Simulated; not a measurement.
**AuBr (CsCl type): a single-point run**

Aim: a sound single-point run of AuBr (CsCl type). The structure is shown as the input types it.

Computed with an electronic-structure code (Kohn-Sham DFT, with the functional, basis and potentials that each input names (as first typed), unless a step's input says otherwise).

1 further run of the same task is left out (it didn't finish). Runs told in other sessions of the task aren't counted.

## (1) The system as given

It takes space group Pm-3m (No. 221, cubic). The conventional cell has a = 3.572 Å, b = 3.572 Å, c = 3.572 Å, α = 90.00°, β = 90.00°, γ = 90.00°. Au (site symmetry m-3m) is surrounded by 8 Br at 3.09 Å. Around Br (site symmetry m-3m) lie 8 Au at 3.09 Å.

Coordinates:

```
CELL_PARAMETERS angstrom
3.57151 0.00000 0.00000
0.00000 3.57151 0.00000
0.00000 0.00000 3.57151
ATOMIC_POSITIONS crystal
Au 0.00000 0.00000 0.00000
Br 0.50000 0.50000 0.50000
```

## (2) Running it

Contents of input.yaml:

```yaml
crystal:
  lattice:
    - [3.571506329, 0.0, 0.0]
    - [0.0, 3.571506329, 0.0]
    - [0.0, 0.0, 3.571506329]
  atoms:
    - { symbol: Au, position: [0.0, 0.0, 0.0] }
    - { symbol: Br, position: [0.5, 0.5, 0.5] }
kpoints:
  mp_grid: { grid: [14, 14, 14] }
  band_path:
    path:
      - [0.0, 0.0, 0.0]
      - [0.0, 0.5, 0.0]
      - [0.5, 0.5, 0.0]
      - [0.0, 0.0, 0.0]
      - [0.5, 0.5, 0.5]
      - [0.0, 0.5, 0.0]
      - [0.5, 0.5, 0.5]
      - [0.5, 0.5, 0.0]
    npoints: 8
scf:
  occupations: { method: fermi_dirac, width: 0.05 }
  max_iter: 75
hamiltonian:
  xc: pbe
  pseudopotentials: { kind: paw }
  hubbard: { sites: [{ species: Au, l: d, u_eff: 20.0 }] }
output:
  forces: true
  stress: true
  eigenvalues: true
  populations: true
```

Command:

```sh
$ dft run input.yaml --threads 1 --pin off --max-ram 2048MiB --backend cpu --events-out ev --progress --plain --runs-dir out
```

What happens when this is run?

This run ends as converged, with warnings (filled band counts differ across k points). Convergence says nothing about whether the input makes sense.

The suspect setting: hamiltonian.hubbard.sites is [{species: Au, l: d, u_eff: 20.0}]. A U of this value distorts the shell's occupations and the levels near the Fermi energy.

To check: delete hamiltonian.hubbard.sites.

Of two timed runs behind this (inputs of 2 atoms), the shorter needed 4.3 s of wall time and the longer 8.7 s, on one thread of Arm Neoverse V2. The hosts were shared, so the times are rough. The program was a development build.
